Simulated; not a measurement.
## Cu2ClO, a cell with some sites substituted

```xyz
16
Lattice="0.0859 5.2566 -0.0231 1.7513 -2.6195 5.0797 7.1020 0.1330 -5.2910" Properties=species:S:1:pos:R:3 pbc="T T T"
Cu    4.4532    1.4738   -0.2193
Cu    7.9205   -1.2524   -2.5248
Cu    5.4276    3.1866   -3.9572
Cu    1.7841    2.1435   -1.1903
Cu    6.5556    1.1683   -4.2807
Cu    5.9766   -1.5027    1.3045
Cu    2.2720    1.5745    4.0722
Cu    2.9929    4.1623   -1.5431
O     3.4476    0.9513   -1.6324
O     1.9466   -1.6652    3.7635
O     5.4662    1.7347    1.2938
O     6.9381    4.4106   -4.2406
Cl    1.5667    1.5433    1.1513
Cl    3.6471   -1.0269    1.1983
Cl    7.3595    1.2160   -1.4220
Cl    5.3207    3.8846   -1.4003
```

Single point with r2SCAN, no spin polarisation. Cutoff 500 eV, PAW datasets, 4×4×2 (shifted by 0, 0, 0.5 steps) k mesh, fermi-dirac filling (width 0.0913 eV).

(1) Where is the largest force?

(2) Is the cell too large or too small?

(3) Give the Bader charges.

(4) Is it stable against the elements?

(5) Metal or insulator?

Origin: a cell with some sites substituted, so it need not be a known compound. Caveats: many states at the Fermi level without spin polarisation, so a magnetic state may lie lower; the k mesh is coarse if the cell is a metal; atoms or cell far from equilibrium.

Answers

(1) The largest is on Cu2: 10.85 eV/Å, components (-7.34, 2.09, -7.70). It makes 175° with the line to a nearest neighbour, O10 at 1.53 Å, pointing away from it.

(2) The pressure is -0.1 GPa (compression positive), so with the atoms held at these fractions the cell is close to zero pressure; the forces are large, so a full relaxation may end otherwise. The principal stresses -4.6, -4.0, 8.1 GPa differ, so its shape would change too.

(3) Bader charges in e: Cu +0.66 to +1.02, Cl -0.56 to -0.52, O -1.05 to -1.00. In the mean Cu gives up most and O takes most.

(4) -0.09 eV an atom against the elements' usual phases (free molecules for gases, crystals otherwise, with no correction for O₂ or N₂), so it is bound against them; other compounds may still compete. Relaxing would lower it.

(5) It is a metal, with about 17 states/eV a cell as the mean within 0.25 eV of the Fermi level, mostly Cu d (51 %), O p (27 %) and Cl p (15 %).

Run time: the run behind this (16 atoms in its input) took 3.5 min of wall time on 2 threads (processor not recorded). The program was a development build.
